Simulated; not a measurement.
**B3SbP2 (ordering on zincblende) by several functionals**

All numbers come from an electronic-structure code. Note: simulated data, non-magnetic, for a generated structure that need not be the stable one.

The cell is an ordered 6-atom cell of B3SbP2 on the zincblende lattice (P3m1); cell and atoms were relaxed with r2SCAN. Space group P3m1 (No. 156), trigonal; a = 3.383 Å, c = 8.318 Å in the conventional setting, 13.74 Å³ an atom. P is surrounded by 4 B at 1.92–2.05 Å; P is surrounded by 4 B at 1.97–2.05 Å; Sb is surrounded by 4 B at 2.15–2.29 Å; B is surrounded by 4 P at 1.97–2.05 Å; B is surrounded by 3 P at 2.05 Å and 1 Sb at 2.29 Å; B is surrounded by 1 P at 1.92 Å and 3 Sb at 2.15 Å.

```xyz
6
Lattice="3.3829 0.0000 0.0000 -1.6914 2.9296 0.0000 0.0000 0.0000 8.3175" Properties=species:S:1:pos:R:3 pbc="T T T"
P     0.0000    0.0000    0.0625
P     0.0000    1.9531    2.6620
Sb    1.6914    0.9765    5.5634
B     0.0000    1.9531    0.6960
B     1.6914    0.9765    3.2735
B     0.0000    0.0000    6.4570
```

Relaxed lattice by functional, symmetry kept:
```tsv
functional	k mesh	a (Å)	c (Å)	volume (Å³/atom)
PBE	12×12×4	3.393	8.346	13.87
r2SCAN	12×12×4	3.383	8.318	13.74
```

On this one geometry the levels give:
```tsv
level	k mesh	gap (eV)	kind	edges	least direct gap (eV)	rough cost
PBE+SOC	12×12×4	0.23	indirect	Γ → (0, 0.414, 0.185)	1.51	80 core-seconds
r2SCAN	12×12×4	0.41	indirect	Γ → (0, 0.414, 0.185)	1.79	30 core-seconds
HSE06	6×6×2	0.86	indirect	Γ → (0, 0.414, 0.185)	2.32	2.4 core-minutes
PBE0	6×6×2	1.53	indirect	Γ → (0, 0.414, 0.185)	3.00	2.4 core-minutes
```
PBE+SOC: smearing of 0.02 eV; the others have fixed occupations.
Wave cutoffs: 420 eV, 500 eV (r2SCAN).
Points off the special ones are mesh points or PBE's searched band edges, reused at the other levels. PBE's own run along the path (0.34 eV) came before the search for the edges and missed one, so it isn't listed.
Costs come from shared machines and give only the order. The runs had 4 threads of Arm Neoverse V2, on a shared host.

The HSE06 gap is indirect, 0.86 eV (Γ to k = (0, 0.414, 0.185)), below the direct gap of 2.32 eV at Γ.

Among these functionals the gap stays indirect.

r2SCAN (ground state on 9×9×4): ε∞: 9.56 along x and y, 9.74 along z. Born charges, averaged over directions: P +0.24 to +0.41, Sb +1.44, B -1.53 to -0.26 e.

Only the levels marked +SOC include spin-orbit coupling.

Coordinates of k points refer to the reciprocal vectors of the primitive cell of the runs.

The meshes of the hybrids are coarse, so their gaps aren't converged to the digits shown.
